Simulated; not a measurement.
# Cu, diamond: geometry optimisation

Computed with DFT, PBE, plane waves (420 eV) with PAW, scalar-relativistic.

k-point mesh 11×11×11, Fermi-Dirac smearing 0.1 eV, no spin polarisation. Cell and atoms relax.

Starting structure:

```xyz
2
Lattice="0.0000 2.5169 2.5169 2.5169 0.0000 2.5169 2.5169 2.5169 0.0000" Properties=species:S:1:pos:R:3 pbc="T T T"
Cu    0.6292    0.6292    0.6292
Cu    4.4045    4.4045    4.4045
```

Task: The pressure at the start is 15.9 GPa. By how much does the volume change?

Result: From 15.94 to 19.15 Å³ per atom, 20.1 %. The final cell has a = 5.350 Å.

Task: How much energy does the relaxation gain?

Result: 133.0 meV per atom.

Path of the relaxation (the plane waves are chosen anew near the end, which can shift the energy a little):

```
step  E − E(final) (meV/atom)  V (Å³/atom)  P (GPa)  max force (eV/Å)
   0                   133.02       15.944    15.93             0.000
   1                    43.93       17.179     7.85             0.000
   2                     4.82       18.576     1.67             0.000
   3                     2.58       18.992     0.22             0.000
   4                     2.56       19.056     0.01             0.000
   5                     0.09       19.056     0.30             0.000
   6                     0.04       19.146     0.04             0.000
   7                     0.00       19.146     0.03             0.000
```

Run time: the PBE relaxation behind this (2 atoms in its input) took 23 s (wall time) on one thread (processor not recorded). The program was a development build.
